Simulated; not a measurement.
## TlS: from a trial structure to a relaxed crystal

These are results of DFT PBE, scalar-relativistic, plane waves, PAW, not measurements. Cutoff 420 eV, Γ-centred k mesh, Gaussian smearing, no spin polarisation in the final step.

TlS was placed on the CrB structure type (Cmcm, No. 63), with Tl in place of Cr, S in place of B, at a guessed volume.

```yaml
crystal:
  lattice:
    - [2.12452, -5.60556, 0.00000]
    - [2.12452, 5.60556, 0.00000]
    - [0.00000, 0.00000, 4.22032]
  atoms:
    - { symbol: Tl, position: [0.85400, 0.14600, 0.75000] }
    - { symbol: Tl, position: [0.14600, 0.85400, 0.25000] }
    - { symbol: S, position: [0.55000, 0.45000, 0.75000] }
    - { symbol: S, position: [0.45000, 0.55000, 0.25000] }
```

Steps on the 4×4×4 mesh (4 atoms). 7 of 7 steps are shown, and the free energy counts from the last. Trial steps that were taken back and renewals of the plane-wave basis can be among the rows.

```tsv
step	ΔF (meV/atom)	V (Å³/atom)	P (GPa)	largest force component (eV/Å)
1	109.4	25.13	4.47	0.538
2	44.2	27.46	0.81	0.250
3	29.3	28.55	0.52	0.263
4	9.4	29.48	0.41	0.144
5	4.3	30.31	-0.12	0.104
6	1.1	30.17	0.00	0.011
7	0.0	30.17	0.04	0.011
```

Steps on the 12×12×10 mesh (4 atoms). 5 of 8 steps are shown, and the free energy counts from the last.

| step | ΔF (meV/atom) | V (Å³/atom) | P (GPa) | largest force component (eV/Å) |
| --- | --- | --- | --- | --- |
| 1 | 3.4 | 30.17 | -0.24 | 0.241 |
| 2 | 1.0 | 30.36 | -0.14 | 0.012 |
| 3 | 0.6 | 30.37 | -0.04 | 0.016 |
| 4 | 0.2 | 30.43 | 0.08 | 0.010 |
| 8 | 0.0 | 30.72 | 0.00 | 0.000 |

A final relaxation ran on a 12×12×10 mesh. The relaxed crystal, Cmcm (No. 63):

```cif
data_structure
_symmetry_space_group_name_H-M 'Cmcm'
_symmetry_Int_Tables_number 63
_cell_length_a 4.2664
_cell_length_b 12.1532
_cell_length_c 4.7398
_cell_angle_alpha 90.000
_cell_angle_beta 90.000
_cell_angle_gamma 90.000
_cell_volume 245.76
loop_
_atom_site_label
_atom_site_type_symbol
_atom_site_symmetry_multiplicity
_atom_site_Wyckoff_symbol
_atom_site_fract_x
_atom_site_fract_y
_atom_site_fract_z
_atom_site_occupancy
Tl1 Tl 4 c 0.50000 0.63736 0.75000 1
S1 S 4 c 0.50000 0.97210 0.75000 1
```

| Quantity | Value |
| --- | --- |
| Volume per atom | 30.7 Å³ |
| Density | 6.4 g/cm³ |
| Energy over the elements | -0.13 eV/atom |
| Gap on the 12×12×10 mesh | 0 eV (a metal) |

The zero of energy is the elements' standard structures at the same level; no fitted shifts are applied.

The final run used a 12×12×10 mesh on its 4-atom cell and 0.10 eV smearing. The k mesh leaves about 4 meV/atom of noise in metals. No dispersion correction is applied, so the spacing between layers, chains or molecules is poorly fixed, and with it the volume and density. Spin–orbit coupling is left out.

Symmetry constrained the relaxation, so the result can be a saddle point.

Cost: 3 runs of about 5.4 core-minutes in all, on Intel Xeon Platinum 8375C (Ice Lake) (shared hosts).